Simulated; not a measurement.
# O started midway between two neighbours in rocksalt NaF, 65 atoms, charge 0

All numbers come from an electronic-structure code (PAW, plane waves, no spin–orbit coupling) at the single k point (¼, ¼, ¼) without its symmetry partners. The atoms were relaxed with PBEsol in a fixed cell; other functionals are single points on those atoms unless said otherwise. The valence top and gap of the host come from its small cell on a dense mesh, with the band extrema sought between the mesh points, lined up by the mean potential, PBEsol gap 6.20 eV, HSE06 gap 8.50 eV.

Cell: a = 9.260 Å, b = 9.260 Å, c = 9.260 Å, α = 90.00°, β = 90.00°, γ = 90.00°.

Nearest atoms after relaxation, from the placed atom (for vacancies from the middle of the vacant sites): F at 1.46 Å, Na at 2.14 Å, Na at 2.15 Å, Na at 2.33 Å, Na at 2.47 Å, F at 2.74 Å, Na at 2.94 Å, Na at 2.96 Å.

Chemical potentials μ are those of reference phases of the elements at zero temperature by the same functional (the usual solids, diamond for C, grey Sn, and the molecules H2, N2, O2, F2, Cl2, Br2 and S8).

```tsv
functional	E(defect) − E(host) − Σ nμ + q·E_VBM (eV)	monopole (eV)	alignment (eV)	formation energy at E_F = VBM (eV)	moment (μB)	wall time, shared host
PBEsol	3.22	0.00	0.00	3.22	0 (no spin)	7.9 s on NVIDIA GB300 (relaxation)
```

Q: Estimate the formation energy and moment that HSE06 gives on these atoms.

A: 3.48 eV at E_F = VBM, moment 0 (no spin).

HSE06 one-electron levels near the gap (the ten most localised at most), from the host's valence top:

| level (eV) | spin | filling | atoms sharing it | element of the atom with most weight |
| --- | --- | --- | --- | --- |
| -0.10 | both | 2.00 | 19.7 | spread |
| -0.08 | both | 2.00 | 20.4 | spread |
| -0.06 | both | 2.00 | 12.5 | F |
| -0.04 | both | 2.00 | 8.0 | F |
| -0.01 | both | 2.00 | 12.1 | F |
| 0.04 | both | 2.00 | 16.9 | F |
| 0.05 | both | 2.00 | 7.7 | F |
| 1.51 | both | 2.00 | 1.7 | O |
| 1.58 | both | 2.00 | 1.8 | O |
| 8.15 | both | 0.00 | 2.4 | O |

All elements are taken at their own reference at once; growth conditions shift these energies, within the limits that competing phases set.

One k point and a cell of this size can leave errors of several tenths of an eV in such numbers.
